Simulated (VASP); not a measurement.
# Na2S in VASP: one cell, several levels of theory, part 2 of 2

VASP 6.6.1, plane waves, PAW.

## 3. r2SCAN

INCAR

```
ENCUT = 520.000000
SIGMA = 0.010000
EDIFF = 1.00e-07
ALGO = Normal
METAGGA = R2SCAN
PREC = Accurate
IBRION = -1
ISIF = 2
ISMEAR = 0
NBANDS = 17
NELM = 120
NSW = 0
LASPH = .TRUE.
LCHARG = .FALSE.
LWAVE = .FALSE.
LREAL = .FALSE.
```

KPOINTS

```
KPOINTS created by Atomic Simulation Environment
0
Gamma
8 8 8
0 0 0
```

KPOINTS_OPT

```
special points
6
Reciprocal
0.0000000000 0.0000000000 0.0000000000 1
0.5000000000 0.0000000000 0.5000000000 1
0.6250000000 0.2500000000 0.6250000000 1
0.3750000000 0.3750000000 0.7500000000 1
0.5000000000 0.5000000000 0.5000000000 1
0.5000000000 0.2500000000 0.7500000000 1
```

POSCAR

```
S  Na
 1.0000000000000000
     0.0000000000000000    3.2391552886000001    3.2635710319000002
     3.2391552886000001    0.0000000000000000    3.2635710319000002
     3.2391552886000001    3.2391552886000001    0.0000000000000000
 S   Na
   1   2
Cartesian
  0.0000000000000000  0.0000000000000000  0.0000000000000000
  1.6195776443000001  1.6195776443000001  1.6317855159500001
  4.8587329329000006  4.8587329329000006  4.8953565478500014
```

On the command line:

```console
$ mpirun -np 1 vasp_std
```

Printed to the terminal (iteration lines stand in OSZICAR):

```text
POSCAR found type information on POSCAR S Na
 POSCAR found :  2 types and       3 ions
 -----------------------------------------------------------------------------
|                                                                             |
|                                                                             |
|     You enforced a specific xc type in the INCAR file but a different       |
|     I HOPE YOU KNOW WHAT YOU ARE DOING!                                     |
|                                                                             |
 -----------------------------------------------------------------------------

 LDA part: xc-table for (None), standard interpolation
 POSCAR, INCAR and KPOINTS ok, starting setup
 FFT: planning ... GRIDC
 FFT: planning ... GRID_SOFT
 FFT: planning ... GRID
 WAVECAR not read
 entering main loop
 Start KPOINTS_OPT (optional k-point list driver)
k-point batch [1-6\6]
```

OSZICAR:

```text
N       E                     dE             d eps       ncg     rms          rms(c)
DAV:   1     0.144105085987E+03    0.14411E+03   -0.10653E+04  2015   0.127E+03
DAV:   2    -0.997803590230E+01   -0.15408E+03   -0.14882E+03  2152   0.338E+02
DAV:   3    -0.214936937384E+02   -0.11516E+02   -0.11454E+02  2501   0.918E+01
DAV:   4    -0.217030699184E+02   -0.20938E+00   -0.20917E+00  2427   0.133E+01
DAV:   5    -0.217075347545E+02   -0.44648E-02   -0.44643E-02  2682   0.193E+00    0.379E+00
DAV:   6    -0.189572869255E+02    0.27502E+01   -0.14649E+00  2333   0.102E+01    0.377E+00
DAV:   7    -0.189405498236E+02    0.16737E-01   -0.51875E-01  2562   0.401E+00    0.234E+00
DAV:   8    -0.189637999818E+02   -0.23250E-01   -0.20979E-02  2177   0.129E+00    0.363E-01
DAV:   9    -0.189654005263E+02   -0.16005E-02   -0.87001E-03  2185   0.652E-01    0.362E-01
DAV:  10    -0.189657700212E+02   -0.36949E-03   -0.10331E-03  2408   0.314E-01    0.433E-01
DAV:  11    -0.189658537222E+02   -0.83701E-04   -0.75185E-04  2474   0.223E-01    0.250E-02
DAV:  12    -0.189658604557E+02   -0.67335E-05   -0.20648E-05  2362   0.353E-02    0.262E-02
DAV:  13    -0.189658618951E+02   -0.14394E-05   -0.43419E-06  2407   0.350E-02    0.103E-02
DAV:  14    -0.189658569966E+02    0.48985E-05   -0.47467E-06  2465   0.143E-02    0.124E-02
DAV:  15    -0.189658579887E+02   -0.99210E-06   -0.19950E-07  2198   0.381E-03    0.779E-03
DAV:  16    -0.189658591315E+02   -0.11428E-05   -0.79069E-08  1680   0.206E-03    0.208E-04
DAV:  17    -0.189658591533E+02   -0.21798E-07   -0.48860E-09  1205   0.556E-04
   1 F= -.18965859E+02 E0= -.18965859E+02  d E =-.218347-103
       N       E                     dE             ncg
DAV:   1     0.112420258730E+04   -0.39315E+04      204
DAV:   2     0.212521711045E+03   -0.91168E+03      228
DAV:   3     0.142561622543E+03   -0.69960E+02      235
DAV:   4     0.141028269557E+03   -0.15334E+01      262
DAV:   5     0.141002990013E+03   -0.25280E-01      247
DAV:   6     0.141001901192E+03   -0.10888E-02      296
DAV:   7     0.141001835561E+03   -0.65631E-04      238
DAV:   8     0.141001831950E+03   -0.36112E-05      280
DAV:   9     0.141001831692E+03   -0.25832E-06      214
DAV:  10     0.141001831679E+03   -0.12174E-07      184
```

OUTCAR, selected sections:

```text
k-points           NKPTS =     59   k-points in BZ     NKDIM =     59   number of bands    NBANDS=     17

   NELECT =      20.0000    total number of electrons

   dimension x,y,z NGX =    36 NGY =   36 NGZ =   36
   dimension x,y,z NGXF=    72 NGYF=   72 NGZF=   72

  energy-cutoff  :      520.00
  volume of cell :       68.48
      direct lattice vectors                 reciprocal lattice vectors
     0.000000000  3.239155289  3.263571032    -0.154361232  0.154361232  0.153206410
     3.239155289  0.000000000  3.263571032     0.154361232 -0.154361232  0.153206410
     3.239155289  3.239155289  0.000000000     0.154361232  0.154361232 -0.153206410

 k-points in reciprocal lattice and weights: KPOINTS created by Atomic Simulation Env
   0.00000000  0.00000000  0.00000000       0.002
   0.12500000  0.00000000  0.00000000       0.016
   0.25000000  0.00000000  0.00000000       0.016
   0.37500000  0.00000000  0.00000000       0.016
   0.50000000  0.00000000  0.00000000       0.008
   0.12500000  0.12500000  0.00000000       0.004
   0.25000000  0.12500000  0.00000000       0.016
   0.37500000  0.12500000  0.00000000       0.016
[... 51 more k-points ...]

 E-fermi :   0.1137

 k-point     1 :       0.0000    0.0000    0.0000
  band No.  band energies     occupation
      1     -23.0510      2.00000
      2     -23.0507      2.00000
      3     -23.0449      2.00000
      4     -22.9959      2.00000
      5     -22.9956      2.00000
      6     -22.9951      2.00000
      7     -10.6293      2.00000
      8      -0.0513      2.00000
      9      -0.0373      2.00000
     10      -0.0373      2.00000
     11       3.0975      0.00000
     12       8.4518      0.00000
     13       8.4522      0.00000
     14       8.4551      0.00000
     15       9.7862      0.00000
     16       9.8837      0.00000
     17      11.8406      0.00000

 k-point     2 :       0.1250    0.0000    0.0000
  band No.  band energies     occupation
      1     -23.0493      2.00000
      2     -23.0491      2.00000
      3     -23.0434      2.00000
      4     -22.9987      2.00000
      5     -22.9981      2.00000
      6     -22.9973      2.00000
      7     -10.5928      2.00000
      8      -0.3911      2.00000
      9      -0.0668      2.00000
     10      -0.0554      2.00000
     11       3.5598      0.00000
     12       8.2491      0.00000
     13       8.5313      0.00000
     14       8.5407      0.00000
     15       9.4452      0.00000
     16       9.5180      0.00000
     17      11.4814      0.00000

 k-point     3 :       0.2500    0.0000    0.0000
  band No.  band energies     occupation
      1     -23.0451      2.00000
      2     -23.0435      2.00000
      3     -23.0387      2.00000
      4     -23.0072      2.00000
      5     -23.0044      2.00000
      6     -23.0032      2.00000
      7     -10.5025      2.00000
      8      -1.0189      2.00000
      9      -0.1145      2.00000
     10      -0.0981      2.00000
     11       4.4617      0.00000
     12       7.7712      0.00000
     13       8.2144      0.00000
     14       8.2670      0.00000
     15       9.7770      0.00000
     16       9.7819      0.00000
     17      11.0645      0.00000

 k-point     4 :       0.3750    0.0000    0.0000
  band No.  band energies     occupation
      1     -23.0387      2.00000
      2     -23.0349      2.00000
      3     -23.0313      2.00000
      4     -23.0180      2.00000
      5     -23.0137      2.00000
      6     -23.0118      2.00000
      7     -10.4092      2.00000
      8      -1.5038      2.00000
      9      -0.1603      2.00000
     10      -0.1392      2.00000
     11       5.2325      0.00000
     12       7.2432      0.00000
     13       7.7951      0.00000
     14       7.8526      0.00000
     15      10.8566      0.00000
     16      10.8809      0.00000
     17      11.4487      0.00000

 k-point     5 :       0.5000    0.0000    0.0000
  band No.  band energies     occupation
      1     -23.0325      2.00000
      2     -23.0264      2.00000
      3     -23.0254      2.00000
      4     -23.0234      2.00000
      5     -23.0224      2.00000
      6     -23.0208      2.00000
      7     -10.3695      2.00000
      8      -1.6810      2.00000
      9      -0.1787      2.00000
     10      -0.1557      2.00000
     11       5.5564      0.00000
     12       6.9723      0.00000
     13       7.6405      0.00000
     14       7.6982      0.00000
     15      12.0384      0.00000
     16      12.0933      0.00000
     17      12.3116      0.00000

 k-point     6 :       0.1250    0.1250    0.0000
  band No.  band energies     occupation
      1     -23.0527      2.00000
      2     -23.0524      2.00000
      3     -23.0355      2.00000
      4     -23.0067      2.00000
      5     -22.9948      2.00000
      6     -22.9945      2.00000
      7     -10.5811      2.00000
      8      -0.4106      2.00000
      9      -0.1089      2.00000
     10      -0.1088      2.00000
     11       3.6930      0.00000
     12       8.1334      0.00000
     13       8.6114      0.00000
     14       8.6763      0.00000
     15       8.6768      0.00000
     16      10.0989      0.00000
     17      12.3261      0.00000

 k-point     7 :       0.2500    0.1250    0.0000
  band No.  band energies     occupation
      1     -23.0524      2.00000
      2     -23.0521      2.00000
      3     -23.0259      2.00000
      4     -23.0187      2.00000
      5     -22.9964      2.00000
      6     -22.9961      2.00000
      7     -10.5093      2.00000
      8      -0.8677      2.00000
      9      -0.1748      2.00000
     10      -0.1670      2.00000
     11       4.3961      0.00000
     12       7.7244      0.00000
     13       7.9332      0.00000
     14       8.7122      0.00000
     15       9.1712      0.00000
     16      10.3283      0.00000
     17      11.8093      0.00000

[... the tables of k-points 8 to 59 left out ...]

  Total        0.1195453      0.1195453     -0.0262355      0.0000000      0.0000000      0.0000000
  in kB        2.7967672      2.7967672     -0.6137803      0.0000000      0.0000000      0.0000000
  external PRESSURE =       1.6599180 kB  Pullay stress =       0.0000000 kB

 POSITION                                       TOTAL-FORCE (eV/Angst)
 -----------------------------------------------------------------------------------
      0.00000      0.00000      0.00000        -0.000000      0.000000      0.000000
      1.61958      1.61958      1.63179        -0.000000     -0.000000     -0.000000
      4.85873      4.85873      4.89536         0.000000      0.000000      0.000000
 -----------------------------------------------------------------------------------
    total drift:                                0.000000      0.000000      0.000000

  FREE ENERGIE OF THE ION-ELECTRON SYSTEM (eV)
  ---------------------------------------------------
  free  energy   TOTEN  =       -18.9658591533 eV

  energy  without entropy=      -18.9658591533  energy(sigma->0) =      -18.96585915
```

Hardware: 1 MPI rank of Intel Xeon Platinum 8488C, shared host.

The levels at the points of KPOINTS_OPT are read from vasprun.xml.

Band energies at the special points (eV, zero at the top of v, the last band that the electrons fill by count):

```
point    v−1      v     c   c+1
    Γ   0.00   0.00  3.13  8.49
    X  -0.47  -0.47  4.20  6.78
    U  -0.93  -0.36  4.93  7.20
    K  -0.92  -0.34  4.94  7.24
    L  -0.14  -0.12  5.59  7.01
    W  -0.99  -0.58  5.18  8.00
```

Gap with r2SCAN: 3.13 eV, direct (Γ). The pressure is 0.17 GPa; the forces vanish within 0.01 eV/Å.

## 4. Results

What follows sums up all 2 parts.

```
 level  gap (eV)  pressure (GPa)  unnamed: gap (eV)  unnamed: pressure (GPa)
   PBE      2.55            1.03              2.55                    1.02
r2SCAN      3.13            0.17              3.11                    0.24
```

What this shows: The gap runs from 2.55 eV (PBE) to 3.13 eV (r2SCAN). At this one volume the pressure spans 0.2 GPa (r2SCAN) to 1.0 GPa (PBE): PBE wants the largest cell and r2SCAN the smallest. The two programs agree on the gap within 0.04 eV, far less than the spread between functionals. Datasets and cutoffs are each program's own. VASP's cell holds 20 valence electrons and the unnamed code's 24.

Wall-clock times with 3 atoms in the input: PBE single point, 96 s; r2SCAN single point, 3.2 min. They ran on one MPI rank of Intel Xeon Platinum 8488C. Each time covers all that its run computed. The machines were shared, so the times are rough.
